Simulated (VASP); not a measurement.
# In3GaAs4 (Amm2) in VASP: a series of runs

One crystal, In3GaAs4, is run at these levels: PBEsol; tasks: relaxation of cell and atoms.

All numbers are computed with VASP 6.6.1; they aren't measurements. Logs are shortened: lines on timing, memory, paths and dates and some standing lists are left out, and cuts for length are marked.

## (1) Starting point

Symmetry: Amm2, No. 38, orthorhombic system. The conventional cell has a = 4.201 Å, b = 8.401 Å, c = 11.881 Å, α = 90.00°, β = 90.00°, γ = 90.00°. Ga (site symmetry mm2) is surrounded by 4 As at 2.57 Å. Around In (site symmetry m) lie 4 As at 2.57 Å. In (site symmetry mm2) is surrounded by 4 As at 2.57 Å. As (site symmetry mm2) is surrounded by 2 Ga at 2.57 Å and 2 In at 2.57 Å. Around As (site symmetry m) lie 3 In at 2.57 Å and 1 Ga at 2.57 Å. As (site symmetry mm2) has 4 In at 2.57 Å as nearest neighbours.

The cell was built by a generator and needn't be a form met in nature.

## (2) Relaxation of cell and atoms, PBEsol

Input file INCAR:

```
  PREC = Accurate
  ENCUT = 600
  EDIFF = 1E-6
  ISMEAR = 0
  SIGMA = 0.03
  LREAL = False
  LASPH = True
  NELM = 80
  ALGO = Normal
  ISIF = 3
  LWAVE = False
  LCHARG = False
  GGA = PS
  IBRION = 2
  NSW = 90
  EDIFFG = -0.01
  LUSENCCL = False
```

Input file KPOINTS:

```
regular mesh
0
Gamma
  6 6 6
```

Input file POSCAR:

```
In3GaAs4
1.0
   -5.9404250000      0.0000000000      5.9404250000
   -5.9404250000     -5.9404250000      0.0000000000
    0.0000000000     -5.9404250000      5.9404250000
Ga In As
2 6 8
Direct
    0.0000000000      0.5000000000      0.0000000000
    0.0000000000      0.0000000000      0.0000000000
    0.0000000000      0.5000000000      0.5000000000
    0.0000000000      0.0000000000      0.5000000000
    0.5000000000      0.5000000000      0.0000000000
    0.5000000000      0.0000000000      0.0000000000
    0.5000000000      0.5000000000      0.5000000000
    0.5000000000      0.0000000000      0.5000000000
    0.1250000000      0.1250000000      0.1250000000
    0.1250000000      0.6250000000      0.1250000000
    0.1250000000      0.1250000000      0.6250000000
    0.1250000000      0.6250000000      0.6250000000
    0.6250000000      0.1250000000      0.1250000000
    0.6250000000      0.6250000000      0.1250000000
    0.6250000000      0.1250000000      0.6250000000
    0.6250000000      0.6250000000      0.6250000000
```

Potentials or basis: VASP PAW PBE potentials, release 64 (Ga_d, In_d, As).

On the command line:

```
> cat potpaw_PBE.64/Ga_d/POTCAR potpaw_PBE.64/In_d/POTCAR potpaw_PBE.64/As/POTCAR > POTCAR
> mpirun -np 1 vasp_std > vasp.out
```

OUTCAR:

```text
PREC = Accurate
   ENCUT = 600
   EDIFF = 1E-6
   ISMEAR = 0
   LREAL = False
   LASPH = True
   NELM = 80
   ISIF = 3
   GGA = PS
   IBRION = 2
   NSW = 90
   EDIFFG = -0.01

 ion  position               nearest neighbor table
   1  0.000  0.500  0.000-   9 2.57  10 2.57  12 2.57  14 2.57
   2  0.000  0.000  0.000-   9 2.57  10 2.57  11 2.57  13 2.57
   3  0.000  0.500  0.500-  10 2.57  11 2.57  12 2.57  16 2.57
   4  0.000  0.000  0.500-   9 2.57  11 2.57  12 2.57  15 2.57
   5  0.500  0.500  0.000-  10 2.57  13 2.57  14 2.57  16 2.57
   6  0.500  0.000  0.000-   9 2.57  13 2.57  14 2.57  15 2.57
[... 8 lines left out ...]
  15  0.625  0.125  0.625-   4 2.57   6 2.57   7 2.57   8 2.57
  16  0.625  0.625  0.625-   3 2.57   5 2.57   7 2.57   8 2.57

  LATTYP: Found a face centered cubic cell.
 ALAT       =    11.8808500000

  Lattice vectors:

 A1 = (  -5.9404250000,   0.0000000000,   5.9404250000)
 A2 = (  -5.9404250000,  -5.9404250000,   0.0000000000)
 A3 = (   0.0000000000,  -5.9404250000,   5.9404250000)

Analysis of symmetry for initial positions (statically):
=====================================================================
 Subroutine PRICEL returns following result:

  LATTYP: Found a base centered orthorhombic cell.
 ALAT       =     8.4010296013
 B/A-ratio  =     1.4142135624
 C/A-ratio  =     0.5000000000

  Lattice vectors:

 A1 = (   2.9702125000,  -2.9702125000,  -5.9404250000)
 A2 = (   2.9702125000,  -2.9702125000,   5.9404250000)
 A3 = (  -2.9702125000,  -2.9702125000,   0.0000000000)

   2 primitive cells build up your supercell.

 Routine SETGRP: Setting up the symmetry group for a
 face centered cubic supercell.

 Subroutine GETGRP returns: Found  4 space group operations
 (whereof  4 operations were pure point group operations)
 out of a pool of 48 trial point group operations.

The static configuration has the point symmetry C_2v.

Analysis of symmetry for dynamics (positions and initial velocities):
=====================================================================
 Subroutine PRICEL returns following result:

  LATTYP: Found a base centered orthorhombic cell.
 ALAT       =     8.4010296013
 B/A-ratio  =     1.4142135624
 C/A-ratio  =     0.5000000000

  Lattice vectors:

 A1 = (   2.9702125000,  -2.9702125000,  -5.9404250000)
 A2 = (   2.9702125000,  -2.9702125000,   5.9404250000)
 A3 = (  -2.9702125000,  -2.9702125000,   0.0000000000)

   2 primitive cells build up your supercell.

 Routine SETGRP: Setting up the symmetry group for a
 face centered cubic supercell.

 Subroutine GETGRP returns: Found  4 space group operations
 (whereof  4 operations were pure point group operations)
 out of a pool of 48 trial point group operations.

The dynamic configuration has the point symmetry C_2v.

 Subroutine INISYM returns: Found  4 space group operations
 (whereof  4 operations are pure point group operations),
 and found     2 'primitive' translations

----------------------------------------------------------------------------------------

                                     Primitive cell

  volume of cell :     209.6296

  direct lattice vectors                    reciprocal lattice vectors
     2.970212500 -2.970212500 -5.940425000     0.084169062 -0.084169062 -0.084169062
     2.970212500 -2.970212500  5.940425000     0.084169062 -0.084169062  0.084169062
    -2.970212500 -2.970212500  0.000000000    -0.168338124 -0.168338124  0.000000000

  length of vectors
     7.275505053  7.275505053  4.200514801     0.145785092  0.145785092  0.238066058

  position of ions in fractional coordinates (direct lattice)
     0.000000000  0.000000000  0.000000000
     0.000000000  0.500000000  0.500000000
     0.500000000  0.000000000  0.500000000
     0.500000000  0.500000000  0.000000000
     0.875000000  0.125000000  0.500000000
     0.875000000  0.625000000  0.000000000
     0.375000000  0.125000000  0.000000000
     0.375000000  0.625000000  0.500000000

  ion indices of the primitive-cell ions
   primitive index   ion index
                 1           1
                 2           3
                 3           5
                 4           7
                 5          10
                 6          12
                 7          14
                 8          16

----------------------------------------------------------------------------------------

 KPOINTS: regular mesh

Automatic generation of k-mesh.
 Grid dimensions read from file:
 generate k-points for:    6    6    6

 Generating k-lattice:

  Cartesian coordinates                     Fractional coordinates (reciprocal lattice)
    -0.014028177  0.014028177  0.014028177     0.166666667  0.000000000  0.000000000
    -0.014028177 -0.014028177 -0.014028177     0.000000000  0.166666667  0.000000000
     0.014028177 -0.014028177  0.014028177     0.000000000  0.000000000  0.166666667

  Length of vectors
     0.024297515  0.024297515  0.024297515

  Shift w.r.t. Gamma in fractional coordinates (k-lattice)
     0.000000000  0.000000000  0.000000000

 Subroutine IBZKPT returns following result:
 ===========================================

 Found     46 irreducible k-points:

 Following reciprocal coordinates:
            Coordinates               Weight
  0.000000  0.000000  0.000000      1.000000
  0.166667  0.000000  0.000000      4.000000
  0.000000  0.166667  0.000000      4.000000
  0.333333  0.000000  0.000000      4.000000
  0.000000  0.333333  0.000000      4.000000
  0.500000  0.000000  0.000000      2.000000
[... 16 lines left out ...]
  0.166667  0.000000 -0.166667      2.000000
 -0.166667 -0.333333 -0.166667      2.000000
 [... further k-points ...]
   k-points           NKPTS =     46   k-points in BZ     NKDIM =     46   number of bands    NBANDS=     86
   number of dos      NEDOS =    301   number of ions     NIONS =     16
   total plane-waves  NPLWV = 343000
   dimension x,y,z NGX =    70 NGY =   70 NGZ =   70
   dimension x,y,z NGXF=   140 NGYF=  140 NGZF=  140
   ions per type =               2   6   8
   NGX,Y,Z   is equivalent  to a cutoff of  13.85, 13.85, 13.85 a.u.
   NGXF,Y,Z  is equivalent  to a cutoff of  27.70, 27.70, 27.70 a.u.
 SYSTEM =  unknown system
   PREC   = accura    normal or accurate (medium, high low for compatibility)
   ISTART =      0    job   : 0-new  1-cont  2-samecut
   ICHARG =      2    charge: 1-file 2-atom 10-const
   ISPIN  =      1    spin polarized calculation?
   LNONCOLLINEAR =      F non collinear calculations
   LSORBIT =      F    spin-orbit coupling
   LASPH  =      T    aspherical Exc in radial PAW
   ENCUT  =  600.0 eV  44.10 Ry    6.64 a.u.  16.78 16.78 16.78*2*pi/ulx,y,z
   NELM   =     80;   NELMIN=  2; NELMDL= -5     # of ELM steps
   EDIFF  = 0.1E-05   stopping-criterion for ELM
   LREAL  =      F    real-space projection
   EDIFFG = -.1E-01   stopping-criterion for IOM
   NSW    =     90    number of steps for IOM
   IBRION =      2    ionic relax: 0-MD 1-quasi-New 2-CG
   NFREE  =      1    steps in history (QN), initial steepest desc. (CG)
   ISIF   =      3    stress and relaxation
   ISYM   =      2    0-nonsym 1-usesym 2-fastsym
   POTIM  = 0.5000    time-step for ionic-motion
   TEBEG  =    0.0;   TEEND  =   0.0 temperature during run
   PSTRESS=    0.0 pullay stress
   NELECT =     144.0000    total number of electrons
   NUPDOWN=      -1.0000    fix difference up-down
   EMIN   =  10.00;   EMAX   =-10.00  energy-range for DOS
   EFERMI =   0.00;   METHOD = LEGACY
   ISMEAR =     0;   SIGMA  =   0.03  broadening in eV -4-tet -1-fermi 0-gaus
   EFERMI_NEDOS =   21; number of points for ismear=-14 and -15
   IALGO  =     38    algorithm
   IMIX   =      4    mixing-type and parameters
     AMIX     =   0.40;   BMIX     =  1.00
     AMIX_MAG =   1.60;   BMIX_MAG =  1.00
  volume/ion in A,a.u.               =      26.20       176.83
  Fermi-wavevector in a.u.,A,eV,Ry     =   1.146484  2.166541 17.883858  1.314426
  Thomas-Fermi vector in A             =   2.283169
   LORBIT       =      0    0 simple, 1 ext, 2 COOP (PROOUT), +10 PAW based schemes
   GGA     = PS    functional components
   LHFCALC =     F    Hartree Fock is set to
   AEXX    =    0.0000 exact exchange contribution
   IVDW    =     0    specifies the selected vdW correction
   LEPSILON=     F    determine dielectric tensor
   LRPA    =     F    only Hartree local field effects (RPA)
 conjugate gradient relaxation of ions
 non-spin polarized calculation
 Gauss-broadening in eV      SIGMA  =   0.03
  energy-cutoff  :      600.00
  volume of cell :      419.26
 maximum number of plane-waves:     14067
 NGX is ok and might be reduce to    70
   NGX = 33   NGY = 33   NGZ = 33

--------------------------------------- Ionic step        1  -------------------------------------------

 number of electron     144.0000014 magnetization

 Free energy of the ion-electron system (eV)
  ---------------------------------------------------
  ext. energy  EPLUGINS =         0.00000000
  ---------------------------------------------------
  free energy    TOTEN  =       -68.42004230 eV

  energy without entropy =      -68.41982862  energy(sigma->0) =      -68.41993546

 E-fermi :   4.3414     XC(G=0):  -9.4215

 val. band max:        4.3343873280   @ k =   0.0000   0.0000   0.0000
 cond. band min:       4.9183854022   @ k =   0.0000   0.0000   0.0000
 fundamental gap:      0.5839980741
 Fermi energy:         4.3414355325

 k-point     1 :       0.0000    0.0000    0.0000
  band No.  band energies     occupation
      1     -10.4259      2.00000
      2     -10.4204      2.00000
      3     -10.4117      2.00000
      4     -10.4014      2.00000
      5     -10.3837      2.00000
      6     -10.3724      2.00000
[... 2077 lines left out ...]
     83       7.4514      0.00000
     84       8.0447      0.00000

 [... further k-points ...]

 [bands above 84 left out]

------------------------ aborting loop because EDIFF is reached ----------------------------------------

  FORCE on cell =-STRESS in cart. coord.  units (eV):
  Direction    XX          YY          ZZ          XY          YZ          ZX
  --------------------------------------------------------------------------------------
  -------------------------------------------------------------------------------------
  Total        5.1183665      5.1183665      5.0519657      0.0303034     -0.0000000      0.0000000
  in kB       19.5595749     19.5595749     19.3058277      0.1158029     -0.0000000      0.0000000
  external PRESSURE =      19.4749925 kB  Pullay stress =       0.0000000 kB
[... 131 lines left out ...]
  FREE ENERGIE OF THE ION-ELECTRON SYSTEM (eV)
  ---------------------------------------------------
  free  energy   TOTEN  =       -68.7161910309 eV

  energy  without entropy=      -68.7159854302  energy(sigma->0) =      -68.71608823

[... ionic steps 4 to 8 ...]

--------------------------------------- Ionic step        9  -------------------------------------------

 number of electron     143.9999983 magnetization

------------------------ aborting loop because EDIFF is reached ----------------------------------------

  FORCE on cell =-STRESS in cart. coord.  units (eV):
  Direction    XX          YY          ZZ          XY          YZ          ZX
  --------------------------------------------------------------------------------------
  -------------------------------------------------------------------------------------
  Total        0.0195077      0.0195077      0.0453780     -0.1138768      0.0000000      0.0000000
  in kB        0.0728260      0.0728260      0.1694047     -0.4251238      0.0000000      0.0000000
  external PRESSURE =       0.1050189 kB  Pullay stress =       0.0000000 kB
[... 85 lines left out ...]
  energy  without entropy=      -68.8328535107  energy(sigma->0) =      -68.83289687

--------------------------------------- Ionic step       11  -------------------------------------------

 number of electron     143.9999982 magnetization

 Free energy of the ion-electron system (eV)
  ---------------------------------------------------
  ext. energy  EPLUGINS =         0.00000000
  ---------------------------------------------------
  free energy    TOTEN  =       -68.83299126 eV

  energy without entropy =      -68.83290912  energy(sigma->0) =      -68.83295019

 E-fermi :   4.1073     XC(G=0):  -9.3208

 val. band max:        4.0774123590   @ k =   0.0000   0.0000   0.0000
 cond. band min:       4.1330783862   @ k =   0.0000   0.0000   0.0000
 fundamental gap:      0.0556660272
 Fermi energy:         4.1073128709

 k-point     1 :       0.0000    0.0000    0.0000
  band No.  band energies     occupation
      1     -10.7541      2.00000
      2     -10.7513      2.00000
      3     -10.7458      2.00000
      4     -10.7439      2.00000
      5     -10.7166      2.00000
      6     -10.7059      2.00000
[... 2077 lines left out ...]
     83       7.1293      0.00000
     84       7.7844      0.00000

 [... further k-points ...]

 [bands above 84 left out]

------------------------ aborting loop because EDIFF is reached ----------------------------------------

  FORCE on cell =-STRESS in cart. coord.  units (eV):
  Direction    XX          YY          ZZ          XY          YZ          ZX
  --------------------------------------------------------------------------------------
  -------------------------------------------------------------------------------------
  Total       -0.0177769     -0.0177769      0.0046268     -0.0257441      0.0000000      0.0000000
  in kB       -0.0663464     -0.0663464      0.0172681     -0.0960814      0.0000000      0.0000000
  external PRESSURE =      -0.0384749 kB  Pullay stress =       0.0000000 kB
[... 31 lines left out ...]
  FREE ENERGIE OF THE ION-ELECTRON SYSTEM (eV)
  ---------------------------------------------------
  free  energy   TOTEN  =       -68.8329912580 eV

  energy  without entropy=      -68.8329091236  energy(sigma->0) =      -68.83295019

 reached required accuracy - stopping structural energy minimisation
```

Wall time 75 min (1 × NVIDIA H100 80GB with 1 thread of AMD EPYC 7R13 (Zen 3), shared host); peak memory 2.6 GiB.

Results:

| Item | Value |
| --- | --- |
| Free energy | -68.8330 eV |
| Relaxed volume | 26.83 Å³/atom |
| Relaxed cell | a = 8.470 Å, b = 8.459 Å, c = 8.470 Å, α = 60.04°, β = 59.98°, γ = 60.04° |
| Space group after relaxing (to 0.05 Å) | Amm2 (No. 38) |
| Energy gained by relaxing | 25.8 meV/atom |
| Ionic steps | 11 |
| Pressure after relaxing | 0.0 GPa |
| Largest force after relaxing | 0.003 eV/Å |
| Band gap on the k mesh | 0.06 eV |

Forces on the atoms (eV/Å):
```
Ga   0.000  0.000 -0.001
Ga   0.000  0.000 -0.001
In   0.001 -0.001 -0.001
In   0.001 -0.001 -0.001
In  -0.001  0.001 -0.001
In  -0.001  0.001 -0.001
In   0.000  0.000  0.002
In   0.000  0.000  0.002
As   0.000  0.000  0.003
As   0.000  0.000  0.003
As   0.001 -0.001 -0.002
As   0.001 -0.001 -0.002
As  -0.001  0.001 -0.002
As  -0.001  0.001 -0.002
As   0.000  0.000  0.002
As   0.000  0.000  0.002
```

The path:
```csv
step,energy change (eV),largest force (eV/Å),pressure (GPa),volume (Å³)
1,0.0000,1.2043,1.95,419.26
2,-0.2957,0.4826,-1.05,438.88
3,-0.2961,0.4640,-1.15,439.59
4,-0.3986,0.1543,-0.35,432.34
5,-0.4089,0.1169,0.03,429.27
6,-0.4120,0.0528,-0.03,429.35
7,-0.4126,0.0417,-0.01,429.40
8,-0.4126,0.0444,-0.02,429.41
9,-0.4129,0.0119,0.01,429.17
10,-0.4129,0.0105,0.01,429.21
11,-0.4129,0.0030,0.00,429.29
```

Final structure:
```
Ga In As
1.0
    -5.98403    0.00284    5.99421
    -5.98119   -5.98119    0.00000
     0.00284   -5.98403    5.99421
Ga In As
2 6 8
Direct
  0.99988 0.50012 0.99988
  0.99988 0.00012 0.99988
  0.00111 0.49992 0.49904
  0.00111 0.99992 0.49904
  0.49904 0.49992 0.00111
  0.49904 0.99992 0.00111
  0.49927 0.50073 0.49927
  0.49927 0.00073 0.49927
  0.11547 0.13453 0.11547
  0.11547 0.63453 0.11547
  0.11993 0.11992 0.64023
  0.11993 0.61992 0.64023
  0.64023 0.11992 0.11993
  0.64023 0.61992 0.11993
  0.62506 0.12494 0.62506
  0.62506 0.62494 0.62506
```

Caveat: the PAW data sets were made with another functional, which shifts forces and pressure a little; spin-orbit coupling is left out, which moves the levels of the heavy elements.

[end of part 1 of 2]
